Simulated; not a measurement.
## GaSb under pressure: a rough estimate

Theory: DFT PBE, scalar-relativistic, plane waves, PAW. The screen uses 420 eV, coarse Γ-centred meshes (up to 0.6 Å⁻¹ on the start cell), Gaussian smearing of 0.2 eV, tolerances of 0.08 eV/Å and 0.8 GPa and 16 steps at most, with the symmetry of each start kept. No spin polarisation. Energies are free energies per atom, good to about 0.1 eV/atom between metallic cells, end volumes are rough, and groups of ends are read at 0.1 Å.

Two ends of a structure screen for GaSb. The first is the lowest, with the structure into which a cell as deposited in COD relaxes. Coordination counts Sb atoms around Ga (those within 1.25 times the shortest such distance or 1.15 times the sum of covalent radii; the shortest distance is added where it is long for a bond).

```
            structure      space group  conventional cell     coordination  V (Å³/atom)  ΔE (eV/atom)
     zinc blende type  F-43m (No. 216)        a = 6.207 Å             Ga 4         29.9          0.00
caesium chloride type  Pm-3m (No. 221)        a = 3.617 Å  Ga 8 from 3.1 Å         23.7          0.27
```

Problem. At roughly what pressure does the caesium chloride type overtake the zinc blende type in enthalpy, if compression is neglected?

Solution. With H = E + PV and fixed volumes, the enthalpies cross at P = ΔE/ΔV = 0.27 eV / (29.9 − 23.7) Å³ = 0.0435 eV/Å³, and with 1 eV/Å³ = 160.2 GPa that is about 7.0 GPa. An error of 0.10 eV/atom in ΔE would move it by 2.6 GPa. Both forms shrink under load, the more open one usually more, so the true crossing tends to lie higher. By the same rule 11 other dense ends of the screen cross at a like or lower pressure, so this needn't be the first transition.

These runs have no spin–orbit coupling, which can matter for Sb. The dense cell is held by its symmetry and can be a saddle point at zero pressure. Some candidate types were left out of the draw beforehand, so a known form may be missing.

Pressure favours the caesium chloride type through its volume, 23.7 against 29.9 Å³/atom, while the zinc blende type keeps the lower energy at zero pressure. The open network suits GaSb because its valence electrons just fill the bonding states of tetrahedral sp³ bonds. With eight neighbours, the same electrons are spread over more and longer contacts, so directional covalent bonding gives way to delocalised, metallic bonding. The small electronegativity difference between Ga and Sb leaves little electrostatic gain to offset that loss. The diffuse valence orbitals of Sb probably keep the penalty moderate, since they make the covalent bonds weaker than in lighter III–V compounds.

The zinc blende lattice constant of 6.207 Å is somewhat larger than the measured one, as expected from the usual underbinding of PBE in such semiconductors. The crossing at about 7.0 GPa shouldn't be identified with the observed transition of GaSb, which leads to a metallic phase related to β-tin, with little long-range order between Ga and Sb, rather than to an ordered caesium chloride structure.

Timing: of two of the runs behind this (PBE cell relaxation; inputs of 2 atoms), the shorter took 2.6 s of wall time and the longer 6.6 s, on one thread of Intel Xeon 6975P-C (Granite Rapids). Launch command: `dft run input.yaml --threads 1 --pin off --max-ram 2560MiB --backend cpu --events-out ev --progress --plain --runs-dir out`. The hosts were shared, and the program was a development build.
